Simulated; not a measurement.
## Pressure against volume in Ge3P5

The structure comes from a proposed guess, relaxed at this level; another structure or a mixture of phases may lie lower.

Computed with DFT PBE, scalar-relativistic, plane waves, PAW. Settings of the last relaxation (8-atom cell): 420 eV, 6×6×6 k points, Gaussian smearing of 0.10 eV, no spin polarisation.

```cif
data_structure
_symmetry_space_group_name_H-M 'R3m:H'
_symmetry_Int_Tables_number 160
_cell_length_a 7.2149
_cell_length_b 7.2149
_cell_length_c 9.4928
_cell_angle_alpha 90.000
_cell_angle_beta 90.000
_cell_angle_gamma 120.000
_cell_volume 427.94
loop_
_atom_site_label
_atom_site_type_symbol
_atom_site_symmetry_multiplicity
_atom_site_Wyckoff_symbol
_atom_site_fract_x
_atom_site_fract_y
_atom_site_fract_z
_atom_site_occupancy
Ge1 Ge 9 b 0.67278 0.83639 0.09871 1
P1 P 9 b 0.50990 0.01980 0.22907 1
P2 P 3 a 0.33333 0.66667 0.90384 1
P3 P 3 a 0.33333 0.66667 0.44616 1
```

The cell was set to several volumes, with shape and atoms relaxed at each where symmetry leaves them free. Pressure is positive in compression, and energies count from the lowest row. No row has a gap on its mesh.

```tsv
row	V (Å³/atom)	P (GPa)	ΔE (meV/atom)
1	15.691	10.38	59.6
2	16.226	?	?
3	16.761	4.12	12.3
4	17.296	1.78	2.6
5	17.831	0.03	0.0
6	18.366	-1.03	2.0
7	18.901	-1.34	5.4
8	19.614	-2.47	13.9
```

Question: Find B = −V·ΔP/ΔV from rows 4 and 6 and from rows 1 and 3, and from the two its slope B′ and its value B0 at zero pressure.

Answer: Rows 4 and 6 give −(17.296 + 18.366)/2 × (-1.03 − (1.78))/(18.366 − 17.296) = 46.8 GPa at a mean pressure of 0.38 GPa. Rows 1 and 3 give −(15.691 + 16.761)/2 × (4.12 − (10.38))/(16.761 − 15.691) = 94.9 GPa at a mean pressure of 7.25 GPa. So B′ = (94.9 − 46.8)/(7.25 − (0.38)) = 7.00 and B0 = 46.8 − 7.00 × (0.38) = 44.1 GPa. A third-order Birch–Murnaghan fit to all the energies gives B0 = 41.3 GPa and B′ = 11.9.

Question: Estimate the pressure and energy of row 2.

Answer: From row 5, V0 = 17.831 × (1 + (0.03)/44.1) = 17.843 Å³/atom. Murnaghan's form P = (B0/B′)·[(V0/V)^B′ − 1] gives (44.1/7.00) × [(17.843/16.226)^7.00 − 1] = 5.95 GPa; the computed pressure is 6.95 GPa, so the estimate is off by -1.00 GPa. The work of compression from row 3, with the mean of the two pressures, gives ΔE = 12.3 + (5.95 + 4.12)/2 × (16.761 − 16.226)/160.2 × 1000 = 29.1 meV/atom (1 eV/Å³ = 160.2 GPa); the computed value is 30.7 meV/atom.

An odd number of electrons in the primitive cell allows no gap without spin; a larger cell or a magnetic state could open one. The cell is a metal run without spin; a magnetic state may lie lower. All volumes keep the k mesh of the relaxed cell. A later test with randomly moved atoms came back to the same energy, though modes that don't fit the test's cell weren't probed.

Wall times with 8 atoms in the input, where recorded: PBE cell relaxation (2 runs), 17 to 95 s each; PBE fixed-volume relaxation (7 runs), 66 s to 2.8 min each. They ran on one thread of Intel Xeon Platinum 8488C (Sapphire Rapids). Launch command: `dft run input.yaml --threads 1 --pin off --max-ram 2560MiB --backend cpu --events-out ev --progress --plain --runs-dir out`. Each time covers all that its run computed. The hosts were shared, and the program was a development build.
